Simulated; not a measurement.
# WO3: the cost of one run

Method: DFT LDA, scalar-relativistic, plane waves, PAW.

42 further runs of the same task are left out: 42 set aside as unsound or not needed.

## Step 1: Starting point

Symmetry: P6/mmm, No. 191, hexagonal system. Conventional cell: a = 7.347 Å, b = 7.347 Å, c = 3.777 Å, α = 90.00°, β = 90.00°, γ = 120.00°. Around W (site symmetry mmm) lie 6 O at 1.89 Å. O (site symmetry mmm) has 2 W at 1.89 Å as nearest neighbours. O (site symmetry mm2) has 2 W at 1.89 Å as nearest neighbours.

Coordinates:

```cif
data_structure
_symmetry_space_group_name_H-M 'P 1'
_symmetry_Int_Tables_number 1
_cell_length_a 7.3470
_cell_length_b 7.3470
_cell_length_c 3.7769
_cell_angle_alpha 90.000
_cell_angle_beta 90.000
_cell_angle_gamma 120.000
_cell_volume 176.56
loop_
_atom_site_label
_atom_site_type_symbol
_atom_site_fract_x
_atom_site_fract_y
_atom_site_fract_z
_atom_site_occupancy
W1 W 0.50000 0.00000 0.00000 1
W2 W 0.50000 0.50000 0.00000 1
W3 W 0.00000 0.50000 0.00000 1
O1 O 0.50000 0.00000 0.50000 1
O2 O 0.50000 0.50000 0.50000 1
O3 O 0.00000 0.50000 0.50000 1
O4 O 0.21473 0.42947 0.00000 1
O5 O 0.78527 0.21473 0.00000 1
O6 O 0.57053 0.78527 0.00000 1
O7 O 0.78527 0.57053 0.00000 1
O8 O 0.21473 0.78527 0.00000 1
O9 O 0.42947 0.21473 0.00000 1
```

This cell was relaxed beforehand with the same method: volume 14.71 Å³/atom, gap on the mesh 0.61 eV.

## Step 2: What is varied

Atoms count from 1 in the order of the input.

The energy is mapped over a free internal coordinate and the cell.

The axes are (1) shift of O7 along [1 2 0], its symmetry partners moved as symmetry demands (measured in the relaxed cell): 9 values from −0.227 Å; (2) c/a of the conventional cell at fixed volume: 9 values from 0.447 to 0.581.

Nothing else is relaxed (all other coordinates fixed). Energies count from the relaxed crystal. Points are written as (first, second).

## Step 3: Point (−0.227 Å, 0.581)

input.yaml reads:

```yaml
crystal:
  lattice:
    - [7.0537080954, 0.0, 0.0]
    - [-3.5268540477, 6.1086904015, 0.0]
    - [0.0, 0.0, 4.0974990326]
  atoms:
    - { symbol: W, position: [0.5, 0.0, 0.0] }
    - { symbol: W, position: [0.5, 0.5, 0.0] }
    - { symbol: W, position: [0.0, 0.5, 0.0] }
    - { symbol: O, position: [0.5, 0.0, 0.5] }
    - { symbol: O, position: [0.5, 0.5, 0.5] }
    - { symbol: O, position: [0.0, 0.5, 0.5] }
    - { symbol: O, position: [0.1968962285, 0.3937924571, 0.0] }
    - { symbol: O, position: [0.8031037715, 0.1968962285, 0.0] }
    - { symbol: O, position: [0.6062075429, 0.8031037715, 0.0] }
    - { symbol: O, position: [0.8031037715, 0.6062075429, 0.0] }
    - { symbol: O, position: [0.1968962285, 0.8031037715, 0.0] }
    - { symbol: O, position: [0.3937924571, 0.1968962285, 0.0] }
basis:
  ecutwfc: 520.0
kpoints:
  mp_grid: { grid: [6, 6, 8] }
hamiltonian:
  xc: lda
  pseudopotentials: { kind: paw, paw: { folder: soft_1 } }
scf:
  occupations: { method: gaussian, width: 0.05 }
output:
  forces: true
  stress: true
  eigenvalues: true
```

On the command line:

```
$ dft run input.yaml --threads 4 --pin off --max-ram 8192MiB --backend cpu --events-out ev --progress --plain --runs-dir out
```

What time and memory should one allow on 4 threads of Arm Neoverse V1, shared host?

About 9.5 s, with a peak of 0.8 GiB.
